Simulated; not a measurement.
**TlNi₂S₂: settings compared**

The input file (plane waves):

```yaml
crystal:
  lattice:
    - [3.70417856, 3.70417856, 0.0]
    - [5.55626734, 1.85208878, -6.49691105]
    - [1.85208878, 5.55626734, -6.49691105]
  atoms:
    - { symbol: Tl, position: [0.0, 0.0, 0.0] }
    - { symbol: Tl, position: [0.5, 0.5, 0.5] }
    - { symbol: S, position: [0.2074, 0.1463, 0.1463] }
    - { symbol: S, position: [0.7074, 0.6463, 0.6463] }
    - { symbol: S, position: [0.2926, 0.3537, 0.3537] }
    - { symbol: S, position: [0.7926, 0.8537, 0.8537] }
    - { symbol: Ni, position: [0.25, 0.0, 0.5] }
    - { symbol: Ni, position: [0.75, 0.5, 0.0] }
    - { symbol: Ni, position: [0.25, 0.5, 0.0] }
    - { symbol: Ni, position: [0.75, 0.0, 0.5] }
  symmetry: { tolerance: 0.0003 }
kpoints:
  mp_grid: { grid: [5, 5, 5], shift: [0, 0, 0] }
magnetization:
  spin_polarized: false
scf:
  occupations: { method: fermi_dirac }
hamiltonian:
  pseudopotentials: { kind: paw }
  xc: lda
  hubbard:
    projectors: all-electron-ortho-atomic
    sites:
      - { species: Ni, l: d, u_eff: 1.33 }
      - { species: S, l: p, u_eff: 0.0 }
    v: [{ species: [Ni, S], l: [d, p], v: 1.01, r_cut: 2.748 }]
basis:
  ecutwfc: 420
output:
  forces: true
  stress: true
  eigenvalues: true
  write_density: true
  write_potential: true
  elf: true
  volumetric_format: npy
```

Run with:

```bash
dft run input.yaml --threads 1 --pin off --max-ram 2560MiB --backend cpu --events-out ev --progress --plain --runs-dir out
```

Origin of the cell: a known structure type with other elements, at an estimated volume, so it need not be a known compound.

The smearing width isn't typed, so it takes its default of 0.1 eV.

Output of this run (shortened):

```
Warning: crystal.lattice misses the space group found at crystal.symmetry.tolerance 3.0e-4 in a digit that the deck types, which is why this is a warning: making the lattice exact moves one o […]
basis.fft_grid_basis auto: the FFT boxes are laid along the combinations [[1, 0, 0], [-1, 1, 0], [0, -1, 1]] of the cell's own vectors, 5.238, 7.005 and 5.238 Å long. The dense box has 36×48×36 points. […]
Tl: projections on atomic orbitals take those of the free atom [Xe 4f14] 5d10 6s2 6p1, of charge +0.00 (hamiltonian.pseudopotentials.projection_atoms); the dataset's partial waves leave at mo […]
S: projections on atomic orbitals take those of the free atom [Ne] 3s2 3p4, of charge +0.00 (hamiltonian.pseudopotentials.projection_atoms); the dataset's partial waves leave at most 1.6e-7 o […]
Ni: projections on atomic orbitals take those of the free atom [Ne] 3s2 3p6 3d8 4s2, of charge +0.00 (hamiltonian.pseudopotentials.projection_atoms); the dataset's partial waves leave at most […]
Pseudopotentials: kind: paw
Pseudopotential: Tl, paw, valence charge 13, recommended cutoff 420 eV (normal), Tl.paw
Pseudopotential: S, paw, valence charge 6, recommended cutoff 420 eV (normal), S.paw
Pseudopotential: Ni, paw, valence charge 18, recommended cutoff 420 eV (normal), Ni.paw
Functional definition: SPW92
  exchange = slater_x
  correlation = pw_c
Crystal: 10 atoms, lattice volume = 178.287 Å³
Basis set: ecut = 420 eV, 3473 PW (Γ), FFT grids on a1, −a1+a2, −a2+a3
[… 13 lines left out …]
Initial density: superposition of atomic densities (chi_scale 0.1, normalization cell, long waves of neutral atoms under a Hubbard term (reshape's long-wave potential 0.12 eV rms, cloud 2.50 Å wide))
Functional: x = slater, c = lda
SCF iter   1: F=—  HF=-48872.845764 eV  Δρ=1.71e-1  dr2=5.81e1  defer=10
SCF iter   2: F=—  HF=-48872.600522 eV  Δρ=1.98e-1  dr2=3.86e1  defer=123
SCF iter   3: F=—  HF=-48866.939785 eV  Δρ=2.55e-2  dr2=3.43e0  defer=46
SCF iter   4: F=—  HF=-48866.443353 eV  Δρ=2.60e-2  dr2=7.10e-1  defer=93
SCF iter   5: F=—  HF=-48866.422433 eV  Δρ=1.02e-2  dr2=1.34e-1  defer=93
[… 2 lines left out …]
SCF iter   8: F=—  HF=-48866.397451 eV  Δρ=1.06e-3  dr2=2.22e-3  defer=76
SCF iter   9: F=—  HF=-48866.397282 eV  Δρ=2.50e-4  dr2=1.19e-4  defer=76
SCF iter  10: F=—  HF=-48866.397284 eV  Δρ=3.59e-5  dr2=3.09e-6  defer=76
SCF iter  11: F=—  HF=-48866.397272 eV  Δρ=1.10e-5  dr2=2.25e-7  defer=76
SCF iter  12: F=-48866.397272 eV  HF=-48866.397272 eV  Δρ=2.16e-6  dr2=7.40e-9
SCF 1 converged in 12 iterations: F = -48866.397272 eV  dr2 = 7.40e-9
SCF converged after 12 iterations
Free energy (F): -48866.397272 eV
Harris-Foulkes:  -48866.397272 eV  (|F-HF|=5.12e-9)
Internal energy: -48866.076996 eV  (E = F + TS)
E sigma→0 (E₀):  -48866.237134 eV
Entropy (-TS):   -0.320277 eV (-32.028 meV/atom)
Fermi energy:    10.541516 eV
--- Per-component energies (eV) ---
  E_band       = -1574.610511
  E_kinetic    = 2228.095326
  E_local      = -24455.255814  (includes V_loc(G=0)·N_el)
  E_nonlocal   = 3343.135767
  E_hartree    = 10553.997353
  E_xc         = -1178.076462
  E_vxc        = -1070.841477  (∫ρ·V_xc dr)
  E_hubbard    = 1.759546  (on-site DFT+U / exact-exchange correction)
  E_vhub       = -20.097186  (the Hubbard potential's part of the band-sum identity)
  E_paw        = -28281.941276  (= ΣΔE_a)
  E_vpaw       = -2707.654363  (= ΣTr[D̂ρ^β])
  E_aug_tail   = 0.001648  (compensation charges beyond the density's cutoff)
  E_ewald      = -11079.859234
  E_core_change = 2.066150  (= ΣΔE_core)
  E_smearing   = -0.320277  (= −TS)
  Σ components = -48866.397272   (vs F -48866.397272, Δ=0.00e0)
--- Forces (eV/Å), atoms counted from 1 ---
[… 6 lines left out …]
  atom   7  Ni     0.000000    -0.000000     0.000000
  atom   8  Ni     0.000000    -0.000000     0.000000
  atom   9  Ni    -0.000000     0.000000    -0.000000
  atom  10  Ni    -0.000000     0.000000    -0.000000
  max |Σ_I F_I| component: 2.29e-16 eV/Å
--- Stress (GPa, compression-positive) ---
       -8.218610      -0.007851      -0.000000
       -0.007851      -8.218610      -0.000000
       -0.000000      -0.000000      -9.115371
  P = ⅓ Tr σ = -8.5175 GPa (-85.175 kbar)
Occupation matrices written to <dir>
```

The same input was run again with these changes:

1. `scf.mixing.algorithm` default → broyden; `scf.mixing.beta` default → 0.2; `scf.mixing.ndim` default → 4
2. `accuracy` default → low; `basis.ecutrho_ratio` default → 12
3. `scf.n_extra_bands` default → 4; `scf.convergence.dr2_threshold` default → 0.0001; `scf.occupations.method` fermi_dirac → tetrahedron
4. `scf.algorithm` default → density_mixing; `scf.lower_state_search` default → light

```
 run        end  SCF iterations  P (GPa)  max force component (eV/Å)  moment (μB)  ΔE(σ→0) (meV/atom)
base  converged              12    -8.52                       1.553            –                   0
   1  converged              18    -8.52                       1.553            –                0.00
   2  converged              12    -8.52                       1.553            –                0.00
   3  converged              10    -8.72                       1.599            –                0.46
   4  converged              12    -8.52                       1.553            –                0.00
```

Energies are compared only where functional, datasets, charge and starting cell are the same.

Not properties of the system: run 3 (too coarse or loose: `scf.convergence.dr2_threshold` = 0.0001).

Caveats of the base run: no spin polarisation, so a magnetic state may lie lower; no spin-orbit coupling, though heavy elements are present; the k mesh is coarse if the cell is a metal.

Run 3: forces and stress under tetrahedra may miss the slope of the energy; the SCF threshold is loose for forces.

The base run took 48 s of wall time on 1 CPU thread(s) of a shared host, from the program's own first density.
